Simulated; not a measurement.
Au: 197Au nuclear quadrupole resonance

Cell: a structure deposited in the COD, its atoms then relaxed with PBE in this cell.

```
CELL_PARAMETERS angstrom
2.90000 0.00000 0.00000
-1.45000 2.51147 0.00000
0.00000 0.00000 4.88000
ATOMIC_POSITIONS crystal
Au 0.33333 0.66667 0.75000
Au 0.66667 0.33333 0.25000
```

Atom numbers follow the list; atoms alike are taken as one site, whose name carries the number of the first.

Computed with an electronic-structure code: DFT, PBEsol, plane waves and PAW, scalar-relativistic, 420 eV cutoff, Γ-centred 18×18×10 k-points, Fermi–Dirac smearing 0.05 eV.

197Au: I = 3/2, Q = 547.0 mb (year-2017 value). Static lattice, zero field.

**Question.** At which frequencies do the 197Au NQR lines lie?

**Answer.** For I = 3/2 there is one line, ν = (|C_Q|/2)(1 + η²/3)^½.

| site | atoms | V_zz (10²¹ V/m²) | C_Q (MHz) | η | line frequencies (MHz) |
| --- | --- | --- | --- | --- | --- |
| Au | 1, 2 | 1.15 | 15.2 | 0.00 | 7.60 |

An axis of threefold or higher order runs through Au, so V_zz lies along it and η is zero.

At this cell the PBEsol pressure is -6 GPa, so with PBEsol the cell would shrink if it were relaxed. With no gap above 0.1 eV, as in a metal, the gradients can converge slowly in k. Spin–orbit coupling is left out, which by the program's warning shifts gradients at and beside heavy atoms such as Au by some per cent, and by up to a factor of two.

The run behind this (2 atoms in its input) took 13 s of wall time on one thread of Arm Neoverse V1, with a peak memory of 0.45 GiB. Command: `dft run input.yaml --threads 1 --pin off --max-ram 3072MiB --backend cpu --events-out ev --progress --plain --runs-dir out`. The host was shared, and the program was a development build.
